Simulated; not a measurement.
A free-standing 2H monolayer of WTe2: a single-point calculation (HSE06). The cell was relaxed with r2SCAN and then strained (in-plane biaxial -2.0 %), with the atoms relaxed again with r2SCAN; k points keep the names of the unstrained zone.

Input (YAML):
```yaml
crystal:
  lattice:
    - [3.4891667912, 0.0, 0.0]
    - [-1.7445833956, 3.0217070792, 0.0]
    - [0.0, 0.0, 31.6987057624]
  atoms:
    - { symbol: W, position: [0.3333333333, 0.6666666667, 0.2839232639] }
    - { symbol: Te, position: [0.6666666667, 0.3333333333, 0.3413457244] }
    - { symbol: Te, position: [0.6666666667, 0.3333333333, 0.2265008034] }
  periodic: [true, true, false]
kpoints:
  mp_grid: { grid: [6, 6, 1] }
  band_path:
    path: [[0.0, 0.0, 0.0], [0.5, 0.0, 0.0], [0.3333333333, 0.3333333333, 0.0]]
    npoints: 1
hamiltonian:
  xc: hse06
scf:
  occupations: { method: fixed }
  n_extra_bands: 4
output:
  forces: true
  stress: true
  eigenvalues: true
  write_density: true
  write_potential: true
  elf: true
  volumetric_format: npy
```

It took 25 s on 1 × NVIDIA H100 80GB HBM3 with 2 threads of AMD EPYC 7R13 Processor (Zen 3), with other jobs on the host, load about 2.7 per core; peak host memory 3.6 GiB.

The log, with set-up remarks and timings taken out:
```
scf.n_extra_bands = 4 over 23 filled bands (N_el = 46.0): the run solves 27 bands
Functional definition: HSE06
Crystal: 3 atoms, lattice volume = 334.207 Å³
Basis set: ecut = 420 eV, 6519 PW (Γ)
Symmetry: 12 space group operations
Space group: P-6m2 (ITA 187)
k-points: 7 of 36 (time reversal used)
Exchange kernel: α = 0.2500, screened, ω = 0.2079 Å⁻¹, Wigner–Seitz truncation, v(0) = 1046.0191 eV·Å³, q-mesh 6×6×1
hybrid outer 1: dexx = +8.146e-3 eV, tail = 1.10e-4 eV
hybrid outer 2: dexx = +9.063e-7 eV, tail = 1.49e-8 eV, Δε = 2.89e-3 eV, ΔF = 4.42e-3 eV/Å
Free energy (F): -24354.765837 eV
Fermi energy:    -4.950068 eV
--- Per-component energies (eV) ---
  E_band       = -1502.998130
  E_kinetic    = 811.939983
  E_local      = -113360.761781
  E_nonlocal   = -620.213001
  E_hartree    = 56548.327557
  E_xc         = -413.111893
  E_vxc        = -357.746026
  E_exx        = -131.164078
  E_paw        = -17869.574312
  E_vpaw       = -810.541816
  E_ewald      = 50683.076362
  E_core_change = -3.284257
--- Forces (eV/Å), atoms counted from 1 ---
  atom   1  W       0.00000      0.00000      0.00000
  atom   2  Te      0.00000      0.00000    -0.20275
  atom   3  Te      0.00000      0.00000      0.20275
--- 2D stress c σ (N/m, compression-positive) ---
        0.634820       0.000000       0.000000
        0.000000       0.634820       0.000000
        0.000000       0.000000       0.000000
  P = ½ c Tr σ = 0.6348 N/m
```

Levels at the listed points, from bands.tsv (eV from the Fermi energy, bands near the gap, counted from 0):
```tsv
# k_distance	band_18	band_19	band_20	band_21	band_22	band_23	band_24	band_25	band_26
# fermi_ev = -4.950068
# [0, 0, 0] at k_distance = 0.000000
# [0.5, 0, 0] at k_distance = 1.039675
# [0.3333333333, 0.3333333333, 0] at k_distance = 1.639931
# levels_relative_to = fermi_ev
0.000	-2.085	-2.085	-0.974	-0.974	-0.760	3.842	3.842	4.155	4.155
1.040	-4.191	-2.825	-2.253	-1.243	-0.546	2.434	2.703	3.720	4.117
1.640	-4.727	-3.789	-3.676	-2.318	0.000	1.687	2.512	3.625	4.918
```
In order the rows are Γ, M, K.

Planar averages along the third cell vector, from rho_z.tsv and v_z.tsv (valence density with its augmentation; electrostatic potential energy of an electron):
```
z (Å)  ρ (e/Å³)  v_es (eV)
 2.64    0.0000       0.00
 3.23    0.0000       0.00
 3.52    0.0001       0.00
 3.96    0.0003      -0.01
 4.40    0.0012      -0.03
 4.84    0.0041      -0.09
 5.14    0.0096      -0.21
 5.58    0.0334      -0.75
 6.02    0.1059      -2.60
 6.46    0.2930      -7.67
 6.75    0.7344      -7.65
 7.19    1.4380      -4.51
 7.63    0.7581      -8.49
 8.07    0.3897      -9.83
 8.36    0.5465     -12.01
 8.81    0.9757     -17.96
 9.25    0.9489     -17.50
 9.69    0.4996     -11.33
 9.98    0.3893      -9.84
10.42    0.8599      -7.96
10.86    1.4264      -4.54
11.30    0.6291      -7.97
11.59    0.2568      -7.20
12.03    0.0935      -2.25
12.47    0.0290      -0.65
12.91    0.0083      -0.18
13.21    0.0036      -0.08
13.65    0.0010      -0.02
14.09    0.0003      -0.01
14.53    0.0001       0.00
14.82    0.0000       0.00
15.41    0.0000       0.00
```

With HSE06 the gap is 1.69 eV and direct, at K. The mean in-plane stress at these positions is +0.6 N/m, compression counted positive. (The program warns that its thresholds are loose for a hybrid's stress.) The largest force is 0.20 eV/Å.

Calculated for a static, non-magnetic cell.

No spin-orbit coupling is included; it can move band edges with weight on the heavy atoms by tenths of an eV.

The meshes of the hybrids are coarse, so their gaps aren't converged to the digits shown.
